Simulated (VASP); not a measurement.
# ZrB2 (P6/mmm) in VASP: further runs

Runs on ZrB2. Level: LDA. Tasks: relaxation of cell and atoms, electrostatic potential.

Program: VASP 6.6.1. These are calculated values, not measurements. Logs are shortened: lines on timing, memory, paths and dates and some standing lists are left out, and cuts for length are marked.

**1. The crystal as given**

Symmetry: P6/mmm, No. 191, hexagonal system. Conventional cell: a = 3.160 Å, b = 3.160 Å, c = 3.520 Å, α = 90.00°, β = 90.00°, γ = 120.00°. Zr (site symmetry 6/mmm) has 12 B at 2.53 Å as nearest neighbours. Around B (site symmetry -6m2) lie 3 B at 1.82 Å.

The cell was built by a generator and needn't be a form met in nature.

**2. Relaxation of cell and atoms, LDA**

INCAR reads:

```
ALGO = Fast
EDIFF = 1E-6
EDIFFG = -0.005
ENCUT = 600
IBRION = 2
ISIF = 3
ISMEAR = 1
LASPH = T
LCHARG = F
LREAL = F
LWAVE = F
NELM = 120
NSW = 40
PREC = Accurate
SIGMA = 0.1
```

KPOINTS reads:

```
k-points
0
Gamma
  16 16 12
```

POSCAR reads:

```
ZrB2
1.0
    3.1600000000      0.0000000000      0.0000000000
   -1.5800000000      2.7366402800      0.0000000000
    0.0000000000      0.0000000000      3.5200000000
Zr B
1 2
Direct
    0.0000000000      0.0000000000      0.0000000000
    0.3333333300      0.6666666700      0.5000000000
    0.6666666700      0.3333333300      0.5000000000
```

Potentials or basis: VASP PAW LDA potentials, release 64 (Zr_sv, B).

Started as:

```bash
$ cat potpaw_LDA.64/Zr_sv/POTCAR potpaw_LDA.64/B/POTCAR > POTCAR
$ mpirun -np 1 vasp_std > vasp.out
```

OUTCAR:

```text
EDIFF = 1E-6
   EDIFFG = -0.005
   ENCUT = 600
   IBRION = 2
   ISIF = 3
   ISMEAR = 1
   LASPH = T
   LREAL = F
   NELM = 120
   NSW = 40
   PREC = Accurate

 ion  position               nearest neighbor table
   1  0.000  0.000  0.000-   2 2.53   3 2.53   2 2.53   3 2.53   3 2.53   3 2.53   2 2.53   2 2.53
                             3 2.53   3 2.53   2 2.53   2 2.53
   2  0.333  0.667  0.500-   3 1.82   3 1.82   3 1.82   1 2.53   1 2.53   1 2.53   1 2.53   1 2.53
                             1 2.53
   3  0.667  0.333  0.500-   2 1.82   2 1.82   2 1.82   1 2.53   1 2.53   1 2.53   1 2.53   1 2.53
                             1 2.53

  LATTYP: Found a hexagonal cell.
 ALAT       =     3.1600000000
 C/A-ratio  =     1.1139240506

  Lattice vectors:

 A1 = (   3.1600000000,   0.0000000000,   0.0000000000)
 A2 = (  -1.5800000000,   2.7366402800,   0.0000000000)
 A3 = (   0.0000000000,   0.0000000000,   3.5200000000)

Analysis of symmetry for initial positions (statically):
=====================================================================
 Subroutine PRICEL returns:
 Original cell was already a primitive cell.

 Routine SETGRP: Setting up the symmetry group for a
 hexagonal supercell.

 Subroutine GETGRP returns: Found 24 space group operations
 (whereof 24 operations were pure point group operations)
 out of a pool of 24 trial point group operations.

The static configuration has the point symmetry D_6h.

Analysis of symmetry for dynamics (positions and initial velocities):
=====================================================================
 Subroutine PRICEL returns:
 Original cell was already a primitive cell.

 Routine SETGRP: Setting up the symmetry group for a
 hexagonal supercell.

 Subroutine GETGRP returns: Found 24 space group operations
 (whereof 24 operations were pure point group operations)
 out of a pool of 24 trial point group operations.

The dynamic configuration has the point symmetry D_6h.

 Subroutine INISYM returns: Found 24 space group operations
 (whereof 24 operations are pure point group operations),
 and found     1 'primitive' translations

----------------------------------------------------------------------------------------

                                     Primitive cell

  volume of cell :      30.4402

  direct lattice vectors                    reciprocal lattice vectors
     3.160000000  0.000000000  0.000000000     0.316455696  0.182705781  0.000000000
    -1.580000000  2.736640280  0.000000000     0.000000000  0.365411562  0.000000000
     0.000000000  0.000000000  3.520000000     0.000000000  0.000000000  0.284090909

  length of vectors
     3.160000000  3.160000003  3.520000000     0.365411563  0.365411562  0.284090909

  position of ions in fractional coordinates (direct lattice)
     0.000000000  0.000000000  0.000000000
     0.333333330  0.666666670  0.500000000
     0.666666670  0.333333330  0.500000000

  ion indices of the primitive-cell ions
   primitive index   ion index
                 1           1
                 2           2
                 3           3

----------------------------------------------------------------------------------------

 KPOINTS: k-points

Automatic generation of k-mesh.
 Grid dimensions read from file:
 generate k-points for:   16   16   12

 Generating k-lattice:

  Cartesian coordinates                     Fractional coordinates (reciprocal lattice)
     0.019778481  0.011419111  0.000000000     0.062500000 -0.000000000  0.000000000
     0.000000000  0.022838223  0.000000000     0.000000000  0.062500000  0.000000000
     0.000000000  0.000000000  0.023674242     0.000000000  0.000000000  0.083333333

  Length of vectors
     0.022838223  0.022838223  0.023674242

  Shift w.r.t. Gamma in fractional coordinates (k-lattice)
     0.000000000  0.000000000  0.000000000

 Subroutine IBZKPT returns following result:
 ===========================================

 Found    210 irreducible k-points:

 Following reciprocal coordinates:
            Coordinates               Weight
  0.000000  0.000000  0.000000      1.000000
  0.062500  0.000000  0.000000      6.000000
  0.125000  0.000000  0.000000      6.000000
  0.187500  0.000000  0.000000      6.000000
  0.250000  0.000000  0.000000      6.000000
  0.312500  0.000000  0.000000      6.000000
[... 16 lines left out ...]
  0.187500  0.187500  0.000000      6.000000
  0.250000  0.187500  0.000000     12.000000
 [... further k-points ...]
   k-points           NKPTS =    210   k-points in BZ     NKDIM =    210   number of bands    NBANDS=     13
   number of dos      NEDOS =    301   number of ions     NIONS =      3
   total plane-waves  NPLWV =  21952
   dimension x,y,z NGX =    28 NGY =   28 NGZ =   28
   dimension x,y,z NGXF=    56 NGYF=   56 NGZF=   56
   ions per type =               1   2
   NGX,Y,Z   is equivalent  to a cutoff of  14.73, 14.73, 13.22 a.u.
   NGXF,Y,Z  is equivalent  to a cutoff of  29.46, 29.46, 26.45 a.u.
 SYSTEM =  unknown system
   PREC   = accura    normal or accurate (medium, high low for compatibility)
   ISTART =      0    job   : 0-new  1-cont  2-samecut
   ICHARG =      2    charge: 1-file 2-atom 10-const
   ISPIN  =      1    spin polarized calculation?
   LNONCOLLINEAR =      F non collinear calculations
   LSORBIT =      F    spin-orbit coupling
   LASPH  =      T    aspherical Exc in radial PAW
   ENCUT  =  600.0 eV  44.10 Ry    6.64 a.u.   6.31  6.31  7.03*2*pi/ulx,y,z
   NELM   =    120;   NELMIN=  2; NELMDL= -5     # of ELM steps
   EDIFF  = 0.1E-05   stopping-criterion for ELM
   LREAL  =      F    real-space projection
   EDIFFG = -.5E-02   stopping-criterion for IOM
   NSW    =     40    number of steps for IOM
   IBRION =      2    ionic relax: 0-MD 1-quasi-New 2-CG
   NFREE  =      1    steps in history (QN), initial steepest desc. (CG)
   ISIF   =      3    stress and relaxation
   ISYM   =      2    0-nonsym 1-usesym 2-fastsym
   POTIM  = 0.5000    time-step for ionic-motion
   TEBEG  =    0.0;   TEEND  =   0.0 temperature during run
   PSTRESS=    0.0 pullay stress
   NELECT =      18.0000    total number of electrons
   NUPDOWN=      -1.0000    fix difference up-down
   EMIN   =  10.00;   EMAX   =-10.00  energy-range for DOS
   EFERMI =   0.00;   METHOD = LEGACY
   ISMEAR =     1;   SIGMA  =   0.10  broadening in eV -4-tet -1-fermi 0-gaus
   EFERMI_NEDOS =   21; number of points for ismear=-14 and -15
   IALGO  =     68    algorithm
   IMIX   =      4    mixing-type and parameters
     AMIX     =   0.40;   BMIX     =  1.00
     AMIX_MAG =   1.60;   BMIX_MAG =  1.00
  volume/ion in A,a.u.               =      10.15        68.47
  Fermi-wavevector in a.u.,A,eV,Ry     =   1.374094  2.596662 25.689635  1.888135
  Thomas-Fermi vector in A             =   2.499552
   LORBIT       =      0    0 simple, 1 ext, 2 COOP (PROOUT), +10 PAW based schemes
   GGA     = CA    functional components
   LHFCALC =     F    Hartree Fock is set to
   AEXX    =    0.0000 exact exchange contribution
   IVDW    =     0    specifies the selected vdW correction
   LEPSILON=     F    determine dielectric tensor
   LRPA    =     F    only Hartree local field effects (RPA)
 conjugate gradient relaxation of ions
 non-spin polarized calculation
 RMM-DIIS sequential band-by-band and
 Methfessel and Paxton  Order N= 1 SIGMA  =   0.10
  energy-cutoff  :      600.00
  volume of cell :       30.44
 maximum number of plane-waves:      1030
 NGX is ok and might be reduce to    28
   NGX = 13   NGY = 13   NGZ = 15

--------------------------------------- Ionic step        1  -------------------------------------------

 number of electron      18.0000000 magnetization

 Free energy of the ion-electron system (eV)
  ---------------------------------------------------
  ext. energy  EPLUGINS =         0.00000000
  ---------------------------------------------------
  free energy    TOTEN  =       -27.47031323 eV

  energy without entropy =      -27.47028867  energy(sigma->0) =      -27.47030504

------------------------ aborting loop because EDIFF is reached ----------------------------------------

  FORCE on cell =-STRESS in cart. coord.  units (eV):
  Direction    XX          YY          ZZ          XY          YZ          ZX
  --------------------------------------------------------------------------------------
  -------------------------------------------------------------------------------------
  Total       -1.1809225     -1.1809225     -1.0904086      0.0000000     -0.0000000      0.0000000
  in kB      -62.1562071    -62.1562073    -57.3921357      0.0000000     -0.0000000      0.0000000
  external PRESSURE =     -60.5681834 kB  Pullay stress =       0.0000000 kB
[... 244 lines left out ...]
  energy  without entropy=      -27.4844065523  energy(sigma->0) =      -27.48440519

--------------------------------------- Ionic step        8  -------------------------------------------

 number of electron      18.0000000 magnetization

 Free energy of the ion-electron system (eV)
  ---------------------------------------------------
  ext. energy  EPLUGINS =         0.00000000
  ---------------------------------------------------
  free energy    TOTEN  =       -27.48440792 eV

  energy without entropy =      -27.48440972  energy(sigma->0) =      -27.48440852

 E-fermi :  10.8747     XC(G=0): -12.7468

 val. band max:       10.8497560725   @ k =   0.1875   0.1875   0.0833
 cond. band min:      10.8937956312   @ k =   0.0625   0.0625   0.4167
 fundamental gap:      0.0440395587
 Fermi energy:        10.8747049716

 k-point     1 :       0.0000    0.0000    0.0000
  band No.  band energies     occupation
      1     -37.3839      2.00000
      2     -15.7503      2.00000
      3     -15.1290      2.00000
      4     -15.1290      2.00000
      5      -1.8671      2.00000
      6       8.1517      2.00000
      7       8.1517      2.00000
      8       8.1828      2.00000
      9       8.5781      2.00000
     10      14.3807      0.00000
     11      14.3807      0.00000
     12      15.1738      0.00000
     13      15.1738      0.00000
[... 353 lines left out ...]
 k-point    24 :       0.2500    0.1875    0.0000
  band No.  band energies     occupation
      1     -37.2621      2.00000
      2     -15.9599      2.00000
      3     -15.5725      2.00000
      4     -15.4789      2.00000
      5       0.6924      2.00000
      6       4.4734      2.00000
      7       6.0498      2.00000
      8       7.2994      2.00000
      9      10.4665      2.00000
     10      10.9506      0.04238
     11      12.1393     -0.00000
     12      16.3961      0.00000
     13      17.3419      0.00000

 [... further k-points ...]

------------------------ aborting loop because EDIFF is reached ----------------------------------------

  FORCE on cell =-STRESS in cart. coord.  units (eV):
  Direction    XX          YY          ZZ          XY          YZ          ZX
  --------------------------------------------------------------------------------------
  -------------------------------------------------------------------------------------
  Total       -0.0097695     -0.0097695      0.0008665      0.0000000     -0.0000000      0.0000000
  in kB       -0.5268716     -0.5268716      0.0467291      0.0000000     -0.0000000      0.0000000
  external PRESSURE =      -0.3356714 kB  Pullay stress =       0.0000000 kB
[... 18 lines left out ...]
  FREE ENERGIE OF THE ION-ELECTRON SYSTEM (eV)
  ---------------------------------------------------
  free  energy   TOTEN  =       -27.4844079232 eV

  energy  without entropy=      -27.4844097213  energy(sigma->0) =      -27.48440852

 reached required accuracy - stopping structural energy minimisation
```

It took 7.6 min on 1 thread of Intel Xeon Platinum 8259CL at 2.50GHz (Skylake/Cascade Lake), shared host; peak memory 0.24 GiB.

What came out:

- Free energy: -27.4844 eV
- Relaxed volume: 9.90 Å³/atom
- Relaxed cell: a = 3.135 Å, b = 3.135 Å, c = 3.491 Å, α = 90.00°, β = 90.00°, γ = 120.00°
- Space group after relaxing (to 0.05 Å): P6/mmm (No. 191)
- Energy gained by relaxing: 4.7 meV/atom
- Ionic steps: 8
- Pressure after relaxing: 0.0 GPa
- Band gap on the k mesh: none (metal or under the smearing width)

The path:
```csv
step,energy change (eV),largest force (eV/Å),pressure (GPa),volume (Å³)
1,0.0000,0.0000,-6.06,30.44
2,0.0109,0.0000,8.84,28.78
3,-0.0141,0.0000,-0.05,29.72
4,-0.0141,0.0000,0.03,29.70
5,-0.0141,0.0000,0.07,29.70
6,-0.0141,0.0000,0.08,29.70
7,-0.0141,0.0000,-0.08,29.72
8,-0.0141,0.0000,-0.03,29.71
```

Final structure:
```yaml
crystal:
  lattice:
    - [3.13458, 0.00000, 0.00000]
    - [-1.56729, 2.71462, 0.00000]
    - [0.00000, 0.00000, 3.49132]
  atoms:
    - { symbol: Zr, position: [0.00000, 0.00000, 0.00000] }
    - { symbol: B, position: [0.33333, 0.66667, 0.50000] }
    - { symbol: B, position: [0.66667, 0.33333, 0.50000] }
```

**3. Electrostatic potential, LDA**

This run uses another cell than the first one, of 9.90 Å³/atom, 0.976 times its volume.

INCAR reads:

```
SYSTEM = ZrB2
PREC     = Accurate       ! precision mode
ENCUT    = 520            ! plane-wave cutoff, eV
EDIFF    = 1E-6           ! SCF threshold, eV
ISMEAR   = 1              ! smearing method
SIGMA    = 0.1            ! smearing width, eV
LREAL    = .False.        ! projectors in reciprocal space
LASPH    = .True.         ! aspherical terms in the spheres
NELM     = 100            ! most SCF steps
ALGO     = Fast           ! electronic algorithm
ISIF     = 2              ! what is computed and relaxed
LWAVE    = .False.        ! write WAVECAR
LCHARG   = .True.         ! write CHGCAR
LVHAR    = .True.
```

KPOINTS reads:

```
Automatic mesh
0
Gamma
  16 16 12
  0 0 0
```

POSCAR reads:

```
ZrB2                                    
1.0
    3.1345768503      0.0000000000     -0.0000000000
   -1.5672884251      2.7146231864     -0.0000000000
    0.0000000000     -0.0000000000      3.4913219301
  Zr              B             
     1     2
Direct
     0.0000000000000000    0.0000000000000000    0.0000000000000000
     0.3333333300000021    0.6666666699999979    0.5000000000000000
     0.6666666699999979    0.3333333300000021    0.5000000000000000
```

Potentials or basis: VASP PAW LDA potentials, release 64 (Zr_sv, B).

Started as:

```bash
$ cat potpaw_LDA.64/Zr_sv/POTCAR potpaw_LDA.64/B/POTCAR > POTCAR
$ mpirun -np 1 vasp_std > vasp.out
```

It took 1.7 min on 1 thread of Intel Xeon Platinum 8259CL at 2.50GHz (Skylake/Cascade Lake), shared host; peak memory 0.2 GiB.

It converged, with:

| Item | Value |
| --- | --- |
| Free energy | -27.4826 eV |
| Pressure | 0.0 GPa |
| Band gap on the k mesh | none (metal or under the smearing width) |

Levels at points of the mesh, in eV from the Fermi level:
| k point | band 7 | band 8 | band 9 | band 10 | band 11 | band 12 |
| --- | --- | --- | --- | --- | --- | --- |
| (0.00, 0.00, 0.00) | -2.72 | -2.69 | -2.30 | 4.29 | 5.20 | 5.26 |
| (0.50, 0.00, 0.00) | -4.03 | -3.10 | -2.80 | 2.29 | 2.36 | 5.11 |
| (0.00, 0.00, 0.50) | -1.00 | -1.00 | 0.30 | 0.30 | 0.77 | 0.77 |
| (0.50, 0.00, 0.50) | -4.75 | -4.25 | -1.88 | 3.87 | 4.33 | 5.51 |
